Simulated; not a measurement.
These are results of an electronic-structure code, DFT PBE, scalar-relativistic, plane waves, PAW, not measurements. All cells share a 420 eV cutoff and Γ-centred k meshes spaced at most about 0.3 Å⁻¹ (about 0.25 or finer for metals, 2π included). Spin is collinear in cells that carry moments; the others ran without spin or lost their moments.

Each guess is relaxed in cell and atoms at zero pressure, on a coarse mesh first where it starts far from rest and then on a converged one. The steps can't lower the symmetry of the start, but it can rise. Energies are static (0 K, no zero-point motion).

Two unrelaxed guesses for SiIr3Ru:

A.

```yaml
crystal:
  lattice:
    - [4.00462, 0.00000, 0.00000]
    - [0.00000, 4.00462, 0.00000]
    - [0.00000, 0.00000, 4.00462]
  atoms:
    - { symbol: Si, position: [0.00000, 0.00000, 0.00000] }
    - { symbol: Ru, position: [0.50000, 0.50000, 0.50000] }
    - { symbol: Ir, position: [0.50000, 0.00000, 0.00000] }
    - { symbol: Ir, position: [0.00000, 0.50000, 0.00000] }
    - { symbol: Ir, position: [0.00000, 0.00000, 0.50000] }
```

B.

```yaml
crystal:
  lattice:
    - [3.93052, 0.00000, 0.00000]
    - [-1.96526, 3.40393, 0.00000]
    - [0.00000, 0.00000, 4.91143]
  atoms:
    - { symbol: Si, position: [0.00000, 0.00000, 0.50000] }
    - { symbol: Ru, position: [0.33333, 0.66667, 0.00000] }
    - { symbol: Ir, position: [0.66667, 0.33333, 0.74495] }
    - { symbol: Ir, position: [0.66667, 0.33333, 0.25505] }
    - { symbol: Ir, position: [0.33333, 0.66667, 0.50000] }
```

Problem. Which guess leads to the lower structure, and by how much?

Solution. B ends lower, by 0.92 eV/atom. A: Pm-3m at 12.8 Å³/atom → Pm-3m (antiperovskite type) at 17.1 Å³/atom; B: P-6m2 at 13.1 Å³/atom → P-6m2 at 15.5 Å³/atom. Counting Ir or Ru atoms around Si (for each partner element, those within 1.25 times its shortest distance or 1.15 times the sum of covalent radii, where it is the nearest in units of that sum or under 1.3; a plus sign parts groups by distance over the sum of covalent radii), the end of A has Si 6 and the end of B has Si 3+6. End of A. Conventional cell: a = 4.402 Å. Around Si lie 6 Ir at 2.20 Å; Ru has 12 Ir at 3.11 Å; Ir is surrounded by 2 Si at 2.20 Å, 4 Ru at 3.11 Å and 8 Ir at 3.11 Å. End of B. Conventional cell: a = 4.036 Å, c = 5.501 Å. Si is surrounded by 3 Ir at 2.33 Å and 6 Ir at 2.76 Å; around Ru lie 8 Ir at 2.66–2.75 Å; around Ir on a site of symmetry 3m lie 1 Ir at 2.56 Å, 3 Ru at 2.66 Å, 3 Si at 2.76 Å, 3 Ir at 2.76 Å and 1 Ir at 2.94 Å; 1 more site not described.

Ends held by symmetry can be saddle points. Neither end is the lowest form computed: that has space group P4mm (No. 99) and lies 14 meV/atom below the better end. Even the lowest of the cells shown lies +0.14 eV/atom against the elements. These runs have no spin–orbit coupling, which can matter for Ir. The magnetic state reached may not be the lowest. Some candidate types were left out of the draw beforehand, so a known form may be missing.
